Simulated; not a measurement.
## Mn started on an Al site in zincblende AlN, 64 atoms, charge +3

The calculation used an electronic-structure code, DFT, PBEsol, PAW, plane waves.

Command:

```sh
dft run in.yaml --threads 7 --pin off --max-ram 13300MiB --runs-dir r --events-out ev --progress --plain
```

The input less its lattice and atoms (starting moments on atoms near the defect: 1 μB in all):

```yaml
crystal:
  symmetry: { detect: false }
kpoints:
  mp_grid: { grid: [1, 1, 1], shift: [0.25, 0.25, 0.25] }
hamiltonian:
  xc: pbesol
total_charge: 3
magnetization:
  spin_polarized: true
scf:
  occupations: { method: fermi_dirac, width: 0.01 }
relax:
  f_tol: 0.03
  max_steps: 80
  escape_saddle: false
  adjacent_minimum: "off"
output:
  forces: true
  eigenvalues: true
  populations: true
  charged_corrections: { epsilon: 8.5 }
```

Start:

```
Al Mn N
1.0
     8.75544    0.00000    0.00000
     0.00000    8.75544    0.00000
     0.00000    0.00000    8.75544
Al Mn N
31 1 32
Direct
  0.00340 0.99725 0.99506
  0.00274 0.99780 0.49838
  0.99860 0.50059 0.99857
  0.99874 0.49942 0.49977
  0.49868 0.99835 0.99907
  0.50061 0.00183 0.49991
  0.49496 0.49824 0.00037
  0.25503 0.25298 0.99901
  0.25103 0.24709 0.50058
  0.25016 0.75087 0.99933
  0.25014 0.74477 0.50070
  0.74779 0.25252 0.00050
  0.75216 0.24937 0.50316
  0.74801 0.74884 0.99715
  0.74512 0.74823 0.50144
  0.24854 0.00046 0.25182
  0.24978 0.00094 0.75044
  0.24334 0.49705 0.25026
  0.24671 0.49848 0.75381
  0.75277 0.00055 0.25058
  0.74852 0.00188 0.75341
  0.74645 0.50090 0.24633
  0.74990 0.50344 0.75080
  0.99882 0.25089 0.24898
  0.99666 0.24394 0.74796
  0.99645 0.74997 0.25007
  0.00024 0.74802 0.75005
  0.50629 0.24971 0.25027
  0.49629 0.25057 0.75125
  0.50077 0.75295 0.25425
  0.49700 0.75127 0.74856
  0.49955 0.50097 0.50103
  0.12596 0.12545 0.12571
  0.12494 0.12671 0.62760
  0.12600 0.62656 0.12566
  0.12471 0.62406 0.62494
  0.62524 0.12676 0.12059
  0.62408 0.12471 0.62666
  0.62346 0.62599 0.12853
  0.62442 0.62411 0.62606
  0.37552 0.37419 0.12609
  0.37911 0.37621 0.62030
  0.37363 0.87610 0.12742
  0.37749 0.87332 0.62259
  0.87194 0.37343 0.12931
  0.86924 0.37428 0.62670
  0.87510 0.87377 0.12517
  0.87664 0.87628 0.62686
  0.37626 0.12649 0.37380
  0.37388 0.12409 0.87325
  0.37253 0.62696 0.37629
  0.37525 0.62635 0.87506
  0.87093 0.12601 0.37265
  0.87201 0.12727 0.87401
  0.88035 0.62101 0.37956
  0.87711 0.62759 0.87478
  0.12438 0.37439 0.37591
  0.12354 0.37518 0.87600
  0.12208 0.87459 0.37267
  0.12911 0.87522 0.87777
  0.62745 0.37613 0.37587
  0.62305 0.37242 0.87451
  0.62453 0.88021 0.37416
  0.62809 0.87511 0.87372
```

Steps:

```
 step  energy less the first (eV)  largest force component (eV/Å)
start                       0.000                           1.916
    1                      -1.008                           1.425
    2                      -1.936                           0.265
    3                      -1.955                           0.171
    4                      -1.962                           0.037
    5                      -1.963                           0.037
    6                      -1.964                           0.065
    7                      -1.965                           0.063
    8                      -1.965                           0.063
    9                      -1.966                           0.025
```

A structure on the way, about -1.01 eV from the start:

```
Al Mn N
1.0
     8.75544    0.00000    0.00000
     0.00000    8.75544    0.00000
     0.00000    0.00000    8.75544
Al Mn N
31 1 32
Direct
  0.00167 0.99804 0.99811
  0.00115 0.99829 0.50019
  0.99917 0.50060 0.99829
  0.99867 0.50111 0.49863
  0.49954 0.99973 0.00006
  0.50052 0.99977 0.50016
  0.49701 0.49997 0.00077
  0.25196 0.25092 0.00049
  0.24936 0.24793 0.49834
  0.24891 0.75094 0.99947
  0.24954 0.74774 0.50257
  0.74877 0.25030 0.99987
  0.75201 0.24914 0.50382
  0.74880 0.74984 0.99881
  0.74838 0.74981 0.49931
  0.24938 0.00035 0.25050
  0.24899 0.00063 0.75096
  0.24515 0.49696 0.24909
  0.24625 0.50258 0.75339
  0.75178 0.99987 0.25115
  0.74845 0.00119 0.75285
  0.74895 0.50172 0.24665
  0.75052 0.49929 0.74990
  0.99840 0.25094 0.24900
  0.99833 0.24629 0.74928
  0.99848 0.75108 0.25013
  0.99909 0.74849 0.75049
  0.50042 0.24837 0.24964
  0.50148 0.24943 0.75183
  0.50222 0.75208 0.25034
  0.49583 0.75137 0.74976
  0.49915 0.49932 0.50039
  0.12459 0.12502 0.12665
  0.12559 0.12721 0.62667
  0.12592 0.62547 0.12584
  0.12406 0.62506 0.62458
  0.62488 0.12686 0.12371
  0.62442 0.12382 0.62506
  0.62507 0.62499 0.12733
  0.62238 0.62176 0.62221
  0.37499 0.37485 0.12455
  0.38029 0.37796 0.62067
  0.37430 0.87519 0.12605
  0.37622 0.87413 0.62421
  0.87253 0.37409 0.12692
  0.87258 0.37448 0.62509
  0.87471 0.87403 0.12617
  0.87503 0.87510 0.62691
  0.37529 0.12501 0.37571
  0.37438 0.12545 0.87324
  0.37631 0.62464 0.37914
  0.37522 0.62603 0.87563
  0.87174 0.12594 0.37410
  0.87390 0.12577 0.87394
  0.87822 0.62326 0.37711
  0.87437 0.62579 0.87407
  0.12444 0.37541 0.37514
  0.12561 0.37582 0.87525
  0.12383 0.87563 0.37458
  0.12634 0.87546 0.87707
  0.62312 0.37764 0.37706
  0.62392 0.37425 0.87576
  0.62441 0.87672 0.37437
  0.62627 0.87407 0.87406
```

End:

```xyz
64
Lattice="8.7554 0.0000 0.0000 0.0000 8.7554 0.0000 0.0000 0.0000 8.7554" Properties=species:S:1:pos:R:3 pbc="T T T"
Al    8.7514    0.0000    0.0021
Al    8.7505    0.0001    4.3800
Al    8.7503    4.3785    0.0008
Al    8.7521    4.3751    4.3772
Al    4.3744    0.0010    0.0018
Al    4.3735    0.0015    4.3778
Al    4.3733    4.3753    0.0030
Al    2.1774    2.1825    8.7526
Al    2.1529    2.1501    4.3255
Al    2.1767    6.5727    0.0073
Al    2.1545    6.6060    4.4313
Al    6.5689    2.1821    0.0065
Al    6.5944    2.1517    4.4310
Al    6.5691    6.5731    8.7527
Al    6.5940    6.6059    4.3233
Al    2.1776    8.7515    2.1838
Al    2.1769    0.0053    6.5745
Al    2.1512    4.3217    2.1528
Al    2.1543    4.4305    6.6050
Al    6.5689    0.0048    2.1838
Al    6.5690    8.7526    6.5742
Al    6.5957    4.4306    2.1551
Al    6.5943    4.3198    6.6047
Al    8.7466    2.1822    2.1834
Al    0.0010    2.1816    6.5745
Al    0.0014    6.5728    2.1830
Al    8.7452    6.5737    6.5754
Al    4.3210    2.1508    2.1548
Al    4.4263    2.1529    6.6031
Al    4.4257    6.6048    2.1570
Al    4.3184    6.6063    6.6045
Mn    4.3720    4.3755    4.3767
N     1.0938    1.0973    1.0988
N     1.1022    1.1071    5.4708
N     1.1024    5.4680    1.1084
N     1.0930    5.4693    5.4688
N     5.4675    1.1072    1.1084
N     5.4645    1.0926    5.4723
N     5.4632    5.4711    1.0961
N     5.3963    5.3716    5.3841
N     3.2859    3.2843    1.0948
N     3.3485    3.3751    5.3962
N     3.2816    7.6503    1.1081
N     3.2859    7.6666    5.4725
N     7.6469    3.2872    1.1079
N     7.6583    3.2872    5.4686
N     7.6563    7.6595    1.0993
N     7.6445    7.6489    5.4720
N     3.2848    1.0924    3.2871
N     3.2817    1.1070    7.6513
N     3.3480    5.3823    3.3686
N     3.2870    5.4718    7.6668
N     7.6464    1.1065    3.2879
N     7.6565    1.0976    7.6617
N     7.6587    5.4690    3.2914
N     7.6443    5.4689    7.6499
N     1.0916    3.2862    3.2902
N     1.1022    3.2874    7.6519
N     1.1025    7.6505    3.2881
N     1.0934    7.6596    7.6619
N     5.4085    3.3766    3.3693
N     5.4631    3.2853    7.6670
N     5.4643    7.6665    3.2885
N     5.4684    7.6491    7.6500
```

The calculation finished and met its thresholds.

Time: 2.5 min of wall time on 7 threads of a Neoverse-V2 processor, on a host shared with other runs; peak host memory 1.9 GiB.

Question: How much energy did the relaxation gain, and which atom moved most?

Answer: 1.97 eV in 9 steps, from a start with small random displacements; atom 51 (N) moved 0.16 Å, the median atom 0.03 Å (drift of the whole cell removed).

The moment started at 1 μB and ended at 1.0 μB; no other spin state is shown. The one k point has no symmetry partners, which can distort the end along one axis.
